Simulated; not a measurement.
# SrO (PbO type): a single-point run

Aim: a sound single-point run of SrO (PbO type). The structure is shown as the input types it.

Computed with an electronic-structure code (DFT PBE, scalar-relativistic, plane waves, PAW, unless a step's input says otherwise).

1 further run of the same task is left out (set aside as unsound or not needed). Runs told in other sessions of the task aren't counted.

## 1. The structure to begin with

The structure is tetragonal, space group P4/nmm (No. 129). The conventional cell has a = 2.374 Å, b = 2.374 Å, c = 1.903 Å, α = 90.00°, β = 90.00°, γ = 90.00°. Around Sr (site symmetry 4mm) lie 8 O at 1.29 to 1.83 Å. Around O (site symmetry -4m2) lie 8 Sr at 1.29 to 1.83 Å.

Structure file:

```cif
data_structure
_symmetry_space_group_name_H-M 'P4/nmm:1'
_symmetry_Int_Tables_number 129
_cell_length_a 2.3741
_cell_length_b 2.3741
_cell_length_c 1.9033
_cell_angle_alpha 90.000
_cell_angle_beta 90.000
_cell_angle_gamma 90.000
_cell_volume 10.73
loop_
_atom_site_label
_atom_site_type_symbol
_atom_site_symmetry_multiplicity
_atom_site_Wyckoff_symbol
_atom_site_fract_x
_atom_site_fract_y
_atom_site_fract_z
_atom_site_occupancy
Sr1 Sr 2 c 0.50000 0.00000 0.27037 1
O1 O 2 a 0.00000 0.00000 0.00000 1
```

## 2. The run

Contents of input.yaml:

```yaml
crystal:
  lattice:
    - [2.37408607, 0.0, 0.0]
    - [0.0, 2.37408607, 0.0]
    - [0.0, 0.0, 1.90325138]
  atoms:
    - { symbol: Sr, position: [0.5, 0.0, 0.2703680608] }
    - { symbol: Sr, position: [0.0, 0.5, 0.7296319392] }
    - { symbol: O, position: [0.0, 0.0, 0.0] }
    - { symbol: O, position: [0.5, 0.5, 0.0] }
basis:
  ecutwfc: 420
  ecutrho_ratio: 4
kpoints:
  mp_grid: { grid: [8, 8, 10] }
hamiltonian:
  xc: pbe
scf:
  occupations: { method: gaussian, width: 0.05 }
  max_iter: 100
output:
  forces: true
  stress: true
```

Started as:

```console
$ dft run input.yaml --threads 2 --pin off --max-ram 2662MiB --backend cpu --events-out ev --progress --plain --runs-dir out
```

What happens when this is run?

The run converged and reported no error. It gives a pressure of 6184 GPa and a largest force of 77.5 eV/Å, which is large; a structure far from rest gives such values too, whatever the setting.

Lengths in ångström are taken as bohr, or scaled as if they were, so every distance is 0.53 of its value. The shortest distance in the input is 1.29 Å, between atoms 1 (Sr) and 3 (O).

Remedy: give the lengths in the unit that the input reads.

Time and hardware: of two timed runs behind this (inputs of 4 atoms), the shorter took 1.7 s of wall time and the longer 27 s, on 2 threads of Arm Neoverse V1. Among them: PBE single point, 27 s. The hosts were shared with other jobs. The program was a development build.
